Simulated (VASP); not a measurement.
Crystal: LuPd3.

```
Pd Lu
1.0
     4.00825    0.00000    0.00000
     0.00000    4.00825    0.00000
     0.00000    0.00000    4.00825
Pd Lu
3 1
Direct
  0.00000 0.50000 0.50000
  0.50000 0.00000 0.50000
  0.50000 0.50000 0.00000
  0.00000 0.00000 0.00000
```

The cell was built by a generator and needn't be a form met in nature.

| Property | Result |
| --- | --- |
| Program | VASP 6.6.1 |
| Task | relaxation of cell and atoms |
| Functional | revPBE |
| Potentials or basis | VASP PAW PBE potentials, release 64 (Pd, Lu) |
| Cutoff | 600 eV |
| k mesh | 5 × 5 × 5 |
| Occupations | fermi-dirac, width 0.1 eV |
| Spin | no spin polarisation |

At the start: pressure 12.3 GPa; volume 16.10 Å³/atom.

Question: Where does the relaxation end?

Answer: Over 5 steps the energy falls by 48.0 meV/atom and the volume is 17.48 Å³/atom (+8.6 %); space group Pm-3m (No. 221, to 0.05 Å).

The path:
| step | energy change (eV) | largest force (eV/Å) | pressure (GPa) | volume (Å³) |
| --- | --- | --- | --- | --- |
| 1 | 0.0000 | 0.0000 | 12.28 | 64.40 |
| 2 | 0.1704 | 0.0000 | -8.69 | 76.60 |
| 3 | -0.1805 | 0.0000 | 2.65 | 68.42 |
| 4 | -0.1916 | 0.0000 | -0.34 | 70.12 |
| 5 | -0.1920 | 0.0000 | -0.15 | 69.92 |

Final structure:
```
Pd Lu
1.0
     4.11969    0.00000    0.00000
     0.00000    4.11969    0.00000
     0.00000    0.00000    4.11969
Pd Lu
3 1
Direct
  0.00000 0.50000 0.50000
  0.50000 0.00000 0.50000
  0.50000 0.50000 0.00000
  0.00000 0.00000 0.00000
```

Caveat: the PAW data sets were made with another functional, which shifts forces and pressure a little.

Cost: the revPBE cell relaxation behind this (4 atoms in its input) took 4.9 min of wall time on one MPI rank of Intel Xeon Platinum 8488C (Sapphire Rapids). Launch command: `mpirun -np 1 vasp_std > vasp.out`. The host was shared, so the time is rough.
